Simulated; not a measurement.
Method: DFT PBE, scalar-relativistic, plane waves, PAW. All cells share a 420 eV cutoff and Γ-centred k meshes spaced at most about 0.3 Å⁻¹ (about 0.25 or finer for metals, 2π included). No spin polarisation.

Each guess is relaxed in cell and atoms at zero pressure, on a coarse mesh first where it starts far from rest and then on a converged one. The steps can't lower the symmetry of the start, but it can rise. Energies are static (0 K, no zero-point motion).

Two unrelaxed guesses for Sc3SbP2:

A.

```cif
data_structure
_symmetry_space_group_name_H-M 'P4/mmm'
_symmetry_Int_Tables_number 123
_cell_length_a 3.4040
_cell_length_b 3.4040
_cell_length_c 10.1771
_cell_angle_alpha 90.000
_cell_angle_beta 90.000
_cell_angle_gamma 90.000
_cell_volume 117.93
loop_
_atom_site_label
_atom_site_type_symbol
_atom_site_symmetry_multiplicity
_atom_site_Wyckoff_symbol
_atom_site_fract_x
_atom_site_fract_y
_atom_site_fract_z
_atom_site_occupancy
Sc1 Sc 2 h 0.50000 0.50000 0.18374 1
Sc2 Sc 1 d 0.50000 0.50000 0.50000 1
Sb1 Sb 1 a 0.00000 0.00000 0.00000 1
P1 P 2 g 0.00000 0.00000 0.33426 1
```

B.

```cif
data_structure
_symmetry_space_group_name_H-M 'P6/mmm'
_symmetry_Int_Tables_number 191
_cell_length_a 6.3584
_cell_length_b 6.3584
_cell_length_c 3.9787
_cell_angle_alpha 90.000
_cell_angle_beta 90.000
_cell_angle_gamma 120.000
_cell_volume 139.31
loop_
_atom_site_label
_atom_site_type_symbol
_atom_site_symmetry_multiplicity
_atom_site_Wyckoff_symbol
_atom_site_fract_x
_atom_site_fract_y
_atom_site_fract_z
_atom_site_occupancy
Sc1 Sc 3 f 0.50000 0.00000 0.00000 1
Sb1 Sb 1 a 0.00000 0.00000 0.00000 1
P1 P 2 c 0.33333 0.66667 0.00000 1
```

Question: Do they relax into the same structure? If not, which is lower?

Answer: No. A ends lower, by 1.10 eV/atom. A: P4/mmm at 19.7 Å³/atom → P4/mmm at 19.6 Å³/atom; B: P6/mmm at 23.2 Å³/atom → P6/mmm at 31.7 Å³/atom. Counting P or Sb atoms around Sc (for each partner element, those within 1.25 times its shortest distance or 1.15 times the sum of covalent radii, where it is the nearest in units of that sum or under 1.3), the end of A has Sc 8 and the end of B has Sc 2. The end of B holds Sb–Sb chains (shortest 3.05 Å); in the end of A the shortest Sb–Sb distance is 3.31 Å, near bonding range too. End of A. Conventional cell: a = 3.310 Å, c = 10.747 Å. Sc on a site of symmetry 4mm is surrounded by 4 P at 2.73 Å, 1 Sc at 3.09 Å, 4 Sb at 3.27 Å and 4 Sc at 3.31 Å; around Sb lie 8 Sc at 3.27 Å, 4 Sb at 3.31 Å and 2 P at 3.69 Å; P has 8 Sc at 2.73–2.88 Å, 5 P at 3.31–3.37 Å and 1 Sb at 3.69 Å; 1 more site not described. End of B. Conventional cell: a = 8.487 Å, c = 3.045 Å. Around Sc lie 2 P at 2.45 Å and 2 Sc at 3.05 Å; Sb is surrounded by 2 Sb at 3.05 Å; around P lie 3 Sc at 2.45 Å and 2 P at 3.05 Å.

Cells without such a test can be saddle points. Shaken at random and relaxed again, the end of A falls into a cell with space group R3m (No. 160), 0.38 eV/atom lower and the lowest form computed, so it is a saddle point or a shallow minimum. These runs have no spin–orbit coupling, which can matter for Sb. Some structure types and database cells were kept out of the candidates from the start, so a known form may be missing.
